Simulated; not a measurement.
All numbers below come from an electronic-structure code, DFT PBE, scalar-relativistic, plane waves, PAW. All cells share a 420 eV cutoff and Γ-centred k meshes spaced at most about 0.3 Å⁻¹ (about 0.25 or finer for metals, 2π included). No spin polarisation.

Temperature and zero-point effects are left out.

Question: Order these relaxed structures of Sn₂GeO₂ by energy, lowest first, with the energy over the lowest of them.
A.

```
CELL_PARAMETERS angstrom
3.08514 0.00000 0.00000
-1.54257 2.67181 0.00000
0.00000 0.00000 11.63996
ATOMIC_POSITIONS crystal
Sn 0.66667 0.33333 0.37724
Sn 0.33333 0.66667 0.62276
Ge 0.00000 0.00000 0.00000
O 0.66667 0.33333 0.91981
O 0.33333 0.66667 0.08019
```

B.

```
CELL_PARAMETERS angstrom
3.11530 -3.82817 0.00000
3.11530 3.82817 0.00000
-3.05509 0.00000 4.85857
ATOMIC_POSITIONS crystal
Sn 0.43425 0.56575 0.00000
Sn 0.98192 0.01808 0.00000
Ge 0.57188 0.42812 0.50000
O 0.40168 0.99615 0.27512
O 0.00385 0.59832 0.72488
```

Answer: A (0 meV/atom), B (50 meV/atom). Forms: A P-3m1; B C2. Counting O atoms around Ge and Sn (those within 1.25 times the shortest such distance or 1.15 times the sum of covalent radii; the shortest distance is added where it is long for a bond): A has Sn 3 from 3.9 Å, Ge 6; B has Sn 2, Ge 2. Both come from invented guesses. The lowest form computed isn't among them: it has space group I4/mmm (No. 139), 17.6 Å³/atom and lies 5 meV/atom below the best shown.

No dispersion correction is applied, so the spacing and binding between layers, chains or molecules are poorly described (P-3m1), and this can change margins and order among such cells. Cells relaxed within their symmetry can be saddle points. Some types were kept out of the candidates beforehand, so the set may lack a known form.
